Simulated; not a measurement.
An input for a plane-wave PAW code:

```yaml
crystal:
  lattice:
    - [0.0, 3.2694850828, 3.2694850828]
    - [3.2694850828, 0.0, 3.2694850828]
    - [3.2694850828, 3.2694850828, 0.0]
  atoms:
    - { symbol: La, position: [0.0, 0.0, 0.0] }
    - { symbol: P, position: [0.25, 0.25, 0.25] }
basis:
  ecutwfc: 420
  ecutrho_ratio: 4
kpoints:
  mp_grid: { grid: [10, 10, 10] }
hamiltonian:
  xc: pbe
scf:
  occupations: { method: gaussian, width: 0.05 }
output:
  forces: true
  stress: true
  eigenvalues: true
```

Launched as:
```sh
dft run input.yaml --threads 2 --pin off --max-ram 2662MiB --backend cpu --events-out ev --progress --plain --runs-dir out
```

The start was a prototype's sites filled with these elements. The Crystallography Open Database lists the compound in space group Fm-3m (rock salt), so this is a trial structure.

About how long does the run take on 2 threads of Arm Neoverse V2, with other jobs on the host, and how much memory does it need?

About 1.9 s, with a peak of 0.36 GiB.

Output, machine lines left out:

```
Pseudopotentials: kind: paw
Pseudopotential: La, paw, valence charge 11, recommended cutoff 420 eV (normal), La.paw
Pseudopotential: P, paw, valence charge 5, recommended cutoff 420 eV (normal), P.paw
Crystal: 2 atoms, lattice volume = 69.899 Å³
Basis set: ecut = 420 eV, 1363 PW (Γ), exchange–correlation on 64×64×64 points (8 copies of the dense FFT grid, shifted against one another)
Bands: 12, of which v1, the nominal top of the filled ones, is band 8 counted from 1 (7 counted from 0)
Symmetry: 24 space group operations
Space group: F-43m (ITA 216), of the structure as read, at distance tolerance 4.1e-5 Å
k-points: 47 of 1000 (time reversal used)
Initial density: superposition of atomic densities (neutral atoms: chi_scale 0, normalization atom), corrected by the library's trained network
Initial wavefunctions: pseudopotential atomic-orbital guess
Functional: x = pbe(κ = 0.804, μ = 0.21951), c = pbe(β = 0.06672)
```

```
SCF iter   1: F=—  HF=-7008.023760 eV  |F-HF|=—  |Δ(HF+E_count)|=         —  Δρ=2.10e-3  dr2=3.40e-3  ethr=1.77e-3  ⟨swp⟩=5.5  Hψ=3123  notcnv=0
SCF iter   2: F=—  HF=-7008.023002 eV  |F-HF|=—  |Δ(HF+E_count)|=   7.58e-4  Δρ=9.00e-4  dr2=7.74e-4  ethr=2.12e-5  ⟨swp⟩=2.7  Hψ=1629  notcnv=0
SCF iter   3: F=—  HF=-7008.023112 eV  |F-HF|=—  |Δ(HF+E_count)|=   1.10e-4  Δρ=4.80e-4  dr2=1.32e-4  ethr=4.84e-6  ⟨swp⟩=2.1  Hψ=965  notcnv=0
SCF iter   4: F=—  HF=-7008.023352 eV  |F-HF|=—  |Δ(HF+E_count)|=   2.40e-4  Δρ=1.60e-4  dr2=1.44e-5  ethr=8.23e-7  ⟨swp⟩=2.6  Hψ=855  notcnv=0
SCF iter   5: F=—  HF=-7008.023382 eV  |F-HF|=—  |Δ(HF+E_count)|=   3.03e-5  Δρ=3.39e-5  dr2=7.58e-7  ethr=9.02e-8  ⟨swp⟩=2.9  Hψ=946  notcnv=0
SCF iter   6: F=-7008.023384 eV  HF=-7008.023384 eV  |F-HF|=2.02e-8  |Δ(HF+E_count)|=   1.80e-6  Δρ=5.18e-6  dr2=1.27e-8  ethr=6.25e-10  ⟨swp⟩=8.7  Hψ=3104  notcnv=0
```

```
SCF 1 converged in 6 iterations: F = -7008.023384 eV  dr2 = 1.27e-8
SCF converged after 6 iterations
Free energy (F): -7008.023384 eV
E sigma→0 (E₀):  -7008.023384 eV
Fermi energy:    6.782637 eV
--- Forces (eV/Å), atoms counted from 1 ---
  atom   1  La     0.00000000     0.00000000     0.00000000
  atom   2  P      0.00000000     0.00000000     0.00000000
--- Stress (GPa, compression-positive) ---
        1.944494       0.000000       0.000000
        0.000000       1.944494       0.000000
        0.000000       0.000000       1.944494
  P = ⅓ Tr σ = 1.9445 GPa (19.445 kbar)
--- Band table (eV; the first three rows and the last of 47) ---
  k-point 0: bands = ["-25.6980", "-9.3702", "-9.3702", "-9.3702", "-2.4390", "4.7123", "4.7123", "4.7123", "7.8093", "8.9372", "8.9372", "8.9372"]
  k-point 1: bands = ["-25.6962", "-9.4076", "-9.3744", "-9.3744", "-2.3719", "4.6419", "4.7587", "4.7587", "7.9943", "8.8473", "8.8473", "8.9267"]
  k-point 2: bands = ["-25.6917", "-9.5025", "-9.3853", "-9.3853", "-2.2040", "4.5546", "4.8754", "4.8754", "8.3255", "8.7087", "8.7087", "8.9040"]
  k-point 46: bands = ["-25.6736", "-9.7032", "-9.5274", "-9.4803", "-1.5929", "4.6155", "5.2520", "6.0309", "7.5417", "8.6068", "8.8197", "8.9241"]
```

In short (PBE): pressure 1.9 GPa, gap on the mesh 1.50 eV.

Absolute energies hang on the potentials; compare differences alone.

Kohn–Sham gaps of semilocal functionals lie under measured ones, often by a third or more. For elements this heavy, spin–orbit coupling would shift levels and gaps; it isn't included here.
